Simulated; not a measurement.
A single layer of SnPb after relaxation (a trial structure of the honeycomb type):

```yaml
crystal:
  lattice:
    - [4.77436, 0.00000, 0.00000]
    - [-2.38718, 4.13471, 0.00000]
    - [0.00000, 0.00000, 28.00000]
  periodic: [true, true, false]
  atoms:
    - { symbol: Sn, position: [0.33333, 0.66667, 0.51620] }
    - { symbol: Pb, position: [0.66667, 0.33333, 0.48380] }
```

Level of theory: DFT PBE+D3(BJ), scalar-relativistic, plane waves, PAW. Settings: cutoff 420 eV, Γ-centred mesh 12×12×1 on the computed 2-atom cell, Gaussian smearing of 0.10 eV; no spin polarisation. No periodic images along c.

For the sheet, the band gap on the sampled k points is none (metal or semimetal) and the work function is 4.25 eV (top face), 4.07 eV (bottom face). The bader charges (e) is Sn1 0.04, Pb2 -0.04.

Spin-orbit coupling is left out, which matters for the bands of heavy elements.

The PBE+D3(BJ) single point behind this (2 atoms in its input) needed 54 s of wall time on one thread (processor not recorded). The program was a development build.
